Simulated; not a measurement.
Input file of a DFT run on GdBi with the program:

```yaml
crystal:
  lattice:
    - [0.0, 3.5766487718, 3.5766487718]
    - [3.5766487718, 0.0, 3.5766487718]
    - [3.5766487718, 3.5766487718, 0.0]
  atoms:
    - { symbol: Gd, position: [0.0, 0.0, 0.0], spin: 7.77 }
    - { symbol: Bi, position: [0.25, 0.25, 0.25] }
basis:
  ecutwfc: 420
  ecutrho_ratio: 4
kpoints:
  mp_grid: { grid: [6, 6, 6] }
hamiltonian:
  xc: pbe
  hubbard:
    sites:
      - { species: Gd, l: f, u_eff: 6.0, starting_ns: start.occupation_matrices }
    ns_hold: { iters: 6 }
scf:
  occupations: { method: gaussian, width: 0.05 }
  lower_state_search: "off"
output:
  forces: true
  stress: true
  eigenvalues: true
  populations: true
  hubbard: { sites: [{ species: Gd, l: f }] }
magnetization:
  spin_polarized: true
```

Launched as:
```sh
dft run input.yaml --threads 2 --pin off --max-ram 2662MiB --backend cpu --events-out ev --progress --plain --runs-dir out
```

The file start.occupation_matrices holds the open shells' occupation matrices from the run at the neighbouring geometry.

This is a trial structure: such lanthanide and actinide compounds mostly take the rock-salt structure.

**Question.** Before reading the output: what should come out?

**Answer.** Pressure 0.0 GPa, gap on the mesh 1.11 eV, site spin moments Gd 7.07; Bi -0.07 μB (PBE+U, scalar-relativistic).

Output, machine lines left out:

```
Gd: projections on atomic orbitals take those of the free atom [Kr 4d10] 4f7 5s2 5p6 5d1 6s2, of charge +0.00 (hamiltonian.pseudopotentials.projection_atoms); the dataset's partial waves leave at most 2.5e-4 of an orbital's norm unspanned inside its sphere
Bi: projections on atomic orbitals take those of the free atom [Xe 4f14] 5d10 6s2 6p3, of charge +0.00 (hamiltonian.pseudopotentials.projection_atoms); the dataset's partial waves leave at most 4.7e-5 of an orbital's norm unspanned inside its sphere
hamiltonian.hubbard.sites[].starting_ns: atoms 0 take their starting occupation matrices from start.occupation_matrices, whose run converged
Pseudopotentials: kind: paw
Pseudopotential: Gd, paw, valence charge 18, recommended cutoff 420 eV (normal), Gd.paw
Pseudopotential: Bi, paw, valence charge 15, recommended cutoff 420 eV (normal), Bi.paw
Crystal: 2 atoms, lattice volume = 91.508 Å³
Basis set: ecut = 420 eV, 1807 PW (Γ), exchange–correlation on 72×72×72 points (8 copies of the dense FFT grid, shifted against one another)
Bands: 25, of which v1, the nominal top of the filled ones, is band 17 counted from 1 (16 counted from 0)
Symmetry: 24 space group operations
Space group: F-43m (ITA 216), of the structure as read, at distance tolerance 4.5e-5 Å
Magnetic group: BNS 216.74 (UNI 1576), of the structure as read, at distance tolerance 4.5e-5 Å
k-points: 16 of 216 (time reversal used)
Initial density: superposition of atomic densities (chi_scale 0.1, normalization cell, long waves kept (reshape's long-wave potential 0.00 eV rms))
Starting moments: Σ|m| = 7.77 μB on 1 of 2 sites
Initial wavefunctions: pseudopotential atomic-orbital guess
Functional: x = pbe(κ = 0.804, μ = 0.21951), c = pbe(β = 0.06672)
iter 1 solved again at ethr=2.70e-3 eV; its pass at ethr=3.10e-3 eV (dr2=8.92e-1 eV) is discarded
```

SCF trace (energy estimate counted from the last row):
| iteration | ΔE (eV) | density residual (eV) | M (μB) |
| --- | --- | --- | --- |
| 1 | 3.096 | 8.99e-1 | 7.000 |
| 2 | 6.155 | 3.04e-1 | 7.000 |
| 3 | 2.730 | 3.04e-2 | 7.000 |
| 4 | 1.270 | 4.56e-3 | 7.000 |
| 5 | 0.615 | 8.09e-4 | 7.000 |
| 6 | 0.302 | 2.31e-5 | 7.000 |
| 7 | 0.150 | 1.08e-5 | 7.000 |
| 8 | 0.075 | 3.21e-6 | 7.000 |
| 9 | 0.038 | 2.65e-6 | 7.000 |
| 10 | 0.019 | 1.09e-5 | 7.000 |
| 11 | 0.009 | 7.12e-7 | 7.000 |
| 12 | -2.4e-05 | 6.07e-5 | 7.000 |
| 13 | -2.0e-06 | 1.29e-5 | 7.000 |
| 14 | 1.0e-06 | 2.01e-7 | 7.000 |
| 15 | 0.000 | 5.74e-7 | 7.000 |
| 16 | 0.000 | 3.91e-9 | 7.000 |
| 17 | 0.000 | 1.46e-10 | 7.000 |

```
SCF 1 converged in 17 iterations: F = -21729.382072 eV  dr2 = 1.46e-10
SCF converged after 17 iterations
an eigenvalue changed by more than its tolerance at an iteration that met the thresholds in force, so the SCF went on 1 time: the last check found none over its tolerance
Magnetization: 7.0000 μB (20.0000 up, 13.0000 down)
Absolute magnetization: 7.2498 μB (∫|ρ↑−ρ↓|, with the PAW one-centre terms)
Per-site moments (μB) at R_I (Å): [(7.06537, 1.27771), (-0.06674, 1.27771)]
Free energy (F): -21729.382072 eV
E sigma→0 (E₀):  -21729.382072 eV
Fermi energy:    6.988341 eV
--- Specified on-site occupations, and those of the state reported ---
  electrons in the specified blocks: 7.0164 specified, 7.0164 found
  site 0 (l=f) ↓: largest change of an orbital's occupation 0.0000; electrons 0.0183 specified, 0.0183 found; spectral distance 0.0000
  site 0 (l=f) ↑: largest change of an orbital's occupation 0.0000; electrons 6.9981 specified, 6.9981 found; spectral distance 0.0000
--- Forces (eV/Å), atoms counted from 1 ---
  atom   1  Gd     0.00000000     0.00000000     0.00000000
  atom   2  Bi     0.00000000     0.00000000     0.00000000
--- Stress (GPa, compression-positive) ---
        0.001871       0.000000       0.000000
        0.000000       0.001871       0.000000
        0.000000       0.000000       0.001871
  P = ⅓ Tr σ = 0.0019 GPa (0.019 kbar)
--- Löwdin populations: 2 sites ---
  site symbol       q [e]    m [muB]
     0     Gd     17.2989     7.1460
     1     Bi     15.6554    -0.1522
--- Occupation matrices: 1 shell (run DFT+U table (all-electron-ortho-atomic); ε = 4.28e-6) ---
  Gd0 f_4F up     Tr n = 6.9981  λ = 1.000 1.000 1.000 1.000 1.000 1.000 1.000
  Gd0 f_4F dn     Tr n = 0.0183  λ = 0.002 0.002 0.002 0.003 0.003 0.003 0.003
```

It ran for 8.6 s on 2 threads of Intel(R) Xeon(R) Platinum 8488C (Sapphire Rapids), with other jobs on the host, peak memory 0.5 GiB.

For elements this heavy, spin–orbit coupling would shift levels and gaps; it isn't included here. Site moments are of spin, integrated over atomic spheres.
